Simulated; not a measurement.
A plane-wave DFT run (scalar-relativistic PAW potentials unless the input names others): input and command.

```yaml
crystal:
  lattice:
    - [4.2957924649, 0.0, 0.0]
    - [-2.1478962325, 3.720265404, 0.0]
    - [0.0, 0.0, 7.624345352]
  atoms:
    - { symbol: K, position: [0.0, 0.0, 0.0] }
    - { symbol: Cl, position: [0.6666666667, 0.3333333333, 0.25] }
    - { symbol: K, position: [0.3333333333, 0.6666666667, 0.5] }
    - { symbol: Cl, position: [0.6666666667, 0.3333333333, 0.75] }
basis:
  ecutwfc: 420
  ecutrho_ratio: 1
kpoints:
  mp_grid: { grid: [6, 6, 3] }
hamiltonian:
  xc: pbesol
scf:
  occupations: { method: gaussian, width: 0.02 }
  max_iter: 100
output:
  forces: true
  eigenvalues: true
  stress: true
```

```bash
dft run input.yaml --threads 1 --pin off --max-ram 2560MiB --backend cpu --events-out ev --progress --plain --runs-dir out
```

Abridged log:
```
Basis set: ecut = 420 eV, 2371 PW (Γ), exchange–correlation on 48×48×80 points (8 copies of the dense FFT grid, shifted against one another)
Bands: 20, of which v1, the nominal top of the filled ones, is band 16 counted from 1 (15 counted from 0)
Symmetry: 24 space group operations
k-points: 14 of 108
SCF iter   1: F=—  HF=-5161.913981 eV  |F-HF|=—  |Δ(HF+E_count)|=         —  Δρ=3.48e-3  dr2=1.01e-2  ethr=1.77e-3  ⟨swp⟩=7.3  Hψ=1505  notcnv=0
SCF iter   2: F=—  HF=-5161.918578 eV  |F-HF|=—  |Δ(HF+E_count)|=   4.60e-3  Δρ=1.89e-3  dr2=2.05e-3  ethr=3.17e-5  ⟨swp⟩=2.3  Hψ=678  notcnv=0
SCF iter   3: F=—  HF=-5161.920938 eV  |F-HF|=—  |Δ(HF+E_count)|=   2.36e-3  Δρ=3.77e-4  dr2=7.41e-5  ethr=6.42e-6  ⟨swp⟩=2.0  Hψ=560  notcnv=0
SCF iter   4: F=—  HF=-5161.924863 eV  |F-HF|=—  |Δ(HF+E_count)|=   3.92e-3  Δρ=1.09e-4  dr2=3.87e-6  ethr=2.32e-7  ⟨swp⟩=2.0  Hψ=560  notcnv=0
SCF iter   5: F=—  HF=-5161.924872 eV  |F-HF|=—  |Δ(HF+E_count)|=   8.59e-6  Δρ=2.18e-5  dr2=1.06e-7  ethr=1.21e-8  ⟨swp⟩=2.0  Hψ=501  notcnv=0
SCF iter   6: F=-5161.924872 eV  HF=-5161.924872 eV  |F-HF|=1.33e-8  |Δ(HF+E_count)|=   5.54e-7  Δρ=3.81e-6  dr2=7.61e-9  ethr=3.13e-10  ⟨swp⟩=5.2  Hψ=1266  notcnv=0
SCF 1 converged in 6 iterations: F = -5161.924872 eV  dr2 = 7.61e-9
SCF converged after 6 iterations
Free energy (F): -5161.924872 eV
Harris-Foulkes:  -5161.924872 eV  (|F-HF|=1.33e-8)
Internal energy: -5161.924872 eV  (E = F + TS)
E sigma→0 (E₀):  -5161.924872 eV
Fermi energy:    3.606056 eV
--- Forces (eV/Å), atoms counted from 1 ---
  atom   1  K      0.00000000     0.00000000     0.00000000
  atom   2  Cl     0.00000000     0.00000000     0.00000000
  atom   3  K      0.00000000     0.00000000     0.00000000
  atom   4  Cl     0.00000000     0.00000000     0.00000000
--- Stress (GPa, compression-positive) ---
        2.928491       0.000000       0.000000
        0.000000       2.928491       0.000000
        0.000000       0.000000       2.741596
  P = ⅓ Tr σ = 2.8662 GPa (28.662 kbar)
```

Find the fault.

The fault is a density cutoff too low for products of the waves, which reach up to 4 times the waves' cutoff (basis.ecutrho_ratio: not typed → 1, the first being the value of the sound run). Setting it back cures it. The log, from which this was withheld above, says: «Warning: basis.ecutrho_ratio = 1 (ecutrho = 420 eV) is below the records' recommended 1680 eV» «settings of this run that can trade accuracy for cost: basis.ecutrho_ratio < 4. Do not mix this run's numbers with those of runs without the same settings; the input reference describes each key» The run converged all the same, with an energy at zero smearing 140 meV/atom below the reference's, pressure 2.87 GPa, largest force 0.000 eV/Å, gap on the mesh 4.68 eV, so convergence alone doesn't show that an input is right. A reference run on usual settings, whose relaxation ended at this geometry, converged, and the end of its own relaxation has pressure 0.00 GPa, largest force 0.000 eV/Å, gap on the mesh 4.73 eV.

It took 2.8 s on 1 thread of Arm Neoverse V1 (shared host), peak memory 0.31 GiB.